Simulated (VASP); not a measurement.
# CH₂O, molecular dynamics at constant energy: which settings are enough?

CH₂O, molecule in box, 4 atoms in the cell. PBE, molecular dynamics; PAW potentials C, O, H (PBE set). VASP 6.6.1.

Wanted: spread of the conserved energy within 0.5 meV/atom.

Ensemble: NVE; Starting temperature (K): 300; Hydrogen mass (amu): natural.

POSCAR:
```
H2CO
1.0
   11.0000000000      0.0000000000      0.0000000000
    0.0000000000     11.0000000000      0.0000000000
    0.0000000000      0.0000000000     11.0000000000
C O H
1 1 2
Direct
    0.4942363600      0.5263545500      0.5023000000
    0.5574000000      0.5760454500      0.5754454500
    0.4449636400      0.5774363600      0.4307363600
    0.4813727300      0.4263818200      0.5019181800
```

## Time step (fs)

| Time step (fs) | Spread of the conserved energy (meV/atom) | Time (s) |
|---|---|---|
| 3 | 13.56 | 52 |
| 2 | 3.68 | 73 |
| 1.5 | 1.86 | 80 |
| 1 | 0.72 | 83 |
| 0.75 | 0.41 | 90 |
| 0.5 | 0.19 | 114 |
| 0.25 (reference) | 0.05 | 227 |

Chosen: 0.75, the loosest value from which every tighter one stays within the tolerance.

## All choices together

| Input | Spread of the conserved energy (meV/atom) | Time (s) |
|---|---|---|
| chosen settings | 0.41 | 90 |
| reference settings throughout | 0.05 | 227 |

The tolerance is met.

## The input

INCAR:
```
ALGO     = Normal         # electronic algorithm
ANDERSEN_PROB= 0.0          
EDIFF    = 1E-6           # SCF threshold, eV
ENCUT    = 400            # plane-wave cutoff, eV
GGA      = PE             # functional
IBRION   = 0              # ionic algorithm
ISIF     = 0              # what is computed and relaxed
ISMEAR   = 0              # smearing method
ISYM     = 0            
LASPH    = T              # aspherical terms in the spheres
LCHARG   = F              # write CHGCAR
LREAL    = Auto         
LWAVE    = F              # write WAVECAR
MDALGO   = 1            
NCORE    = 4            
NELM     = 60             # most SCF steps
NELMIN   = 4            
NSW      = 53             # ionic steps
POTIM    = 0.75           # step
PREC     = Normal         # precision mode
RANDOM_SEED= 244993 0 0   
SIGMA    = 0.05           # smearing width, eV
TEBEG    = 300           
```

KPOINTS:
```
k-points
0
Gamma
  1 1 1
```

Commands:
```
cat potpaw_PBE.64/C/POTCAR potpaw_PBE.64/O/POTCAR potpaw_PBE.64/H/POTCAR > POTCAR
mpirun -np 4 vasp_gam > vasp.out
```

Limits: 40 fs of 4 atoms are too short for converged averages; so short a run can't show a slow drift of the energy.

The chosen input took VASP 6.6.1 90 s on 4 cores (Intel Xeon Platinum 8559C (Emerald Rapids)), a shared host.

## An input that fails: time step far too long

What the run shows: ERROR FEXCP: supplied Exchange-correletion table is too small, maximal index : 4144.

Changes against the starting input:
```
- NSW = 80
- POTIM = 0.5
+ NSW = 20
+ POTIM = 5
```
